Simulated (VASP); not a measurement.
A run of VASP 6.6.1:

INCAR

```
  PREC = Accurate
  ENCUT = 520
  EDIFF = 1E-6
  ISMEAR = 0
  SIGMA = 0.05
  LREAL = F
  LASPH = T
  NELM = 120
  ALGO = Normal
  ISIF = 2
  LWAVE = F
  LCHARG = F
  LDIPOL = T
  IDIPOL = 3
  DIPOL = 0.5 0.5 0.500
  GGA = PS
  IBRION = 2
  NSW = 90
  EDIFFG = -0.02
  KPAR = 2
```

Contents of KPOINTS:

```
Automatic mesh
0
Gamma
  11 11 1
```

The input POSCAR:

```
MgO
1.0
    2.9754204700      0.0000000000      0.0000000000
    0.0000000000      2.9754204700      0.0000000000
    0.0000000000      0.0000000000     27.4997168400
Mg O
4 4
Direct
    0.0000000000      0.0000000000      0.3852384500
    0.5000000000      0.5000000000      0.4617461500
    1.0000000000      1.0000000000      0.5382538500
    0.5000000000      0.5000000000      0.6147615500
    0.5000000000      0.5000000000      0.3852384500
    0.0000000000      1.0000000000      0.4617461500
    0.5000000000      0.5000000000      0.5382538500
    0.0000000000      1.0000000000      0.6147615500
```

Potentials or basis: VASP PAW PBE potentials, release 64 (Mg, O).

The run is started by

```console
$ cat potpaw_PBE.64/Mg/POTCAR potpaw_PBE.64/O/POTCAR > POTCAR
$ mpirun -np 2 vasp_std > vasp.out
```

Hardware: 2 MPI ranks on Intel(R) Xeon(R) Platinum 8488C (Sapphire Rapids) (shared host).

Problem. How long does it take, and how much memory?

Solution. Wall time 4.1 min on 2 MPI ranks on Intel(R) Xeon(R) Platinum 8488C (Sapphire Rapids), on a shared host, peak memory 0.39 GiB a rank. Counts: scf iterations 54, k points 21, ion steps 4.
